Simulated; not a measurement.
# LaSi2: the cost of one run

Computed with an electronic-structure code (DFT PBE, scalar-relativistic, plane waves, PAW, unless a step's input says otherwise).

2 further runs of the same task are left out: 2 set aside as unsound or not needed.

## Step 1: Starting point

Symmetry: I4_1/amd, No. 141, tetragonal system. Conventional cell: a = 4.331 Å, b = 4.331 Å, c = 13.911 Å, α = 90.00°, β = 90.00°, γ = 90.00°. La (site symmetry -4m2) has 12 Si at 3.16 to 3.28 Å as nearest neighbours. Around Si (site symmetry 2mm) lie 3 Si at 2.36 to 2.44 Å and 6 La at 3.16 to 3.28 Å.

Coordinates:

```
La Si
1.0
    -2.16561    2.16561    6.95535
     2.16561   -2.16561    6.95535
     2.16561    2.16561   -6.95535
La Si
2 4
Direct
  0.00000 0.00000 0.00000
  0.75000 0.25000 0.50000
  0.41520 0.41520 0.00000
  0.16520 0.66520 0.50000
  0.33480 0.83480 0.50000
  0.58480 0.58480 0.00000
```

It is the result of an earlier relaxation at this level (volume 21.75 Å³/atom; gap on the mesh: none (metal)).

## Step 2: The bulk in the cell of the plane

Input file input.yaml:

```yaml
crystal:
  lattice:
    - [6.1252768489, 0.0, 0.0]
    - [-3.0626384244, 6.9553543047, 0.0]
    - [3.0626384244, 0.0, 3.0626384244]
  atoms:
    - { symbol: La, position: [0.0, 0.0, 0.0] }
    - { symbol: La, position: [0.25, 0.5, 0.5] }
    - { symbol: Si, position: [0.5848037501, 0.1696075001, 0.0] }
    - { symbol: Si, position: [0.8348037501, 0.6696075001, 0.5] }
    - { symbol: Si, position: [0.6651962499, 0.3303924999, 0.5] }
    - { symbol: Si, position: [0.4151962499, 0.8303924999, 0.0] }
basis:
  ecutwfc: 420
kpoints:
  mp_grid: { grid: [6, 5, 11] }
hamiltonian:
  xc: pbe
scf:
  occupations: { method: gaussian, width: 0.1 }
output:
  forces: true
  stress: true
  eigenvalues: true
```

The run is started by

```bash
> dft run input.yaml --threads 4 --pin off --max-ram 10240MiB --backend cpu --events-out ev --progress --plain --runs-dir out
```

Q: Estimate wall time and peak memory on 4 threads of Arm Neoverse V1, shared host.

About 9.1 s, with a peak of 0.76 GiB.
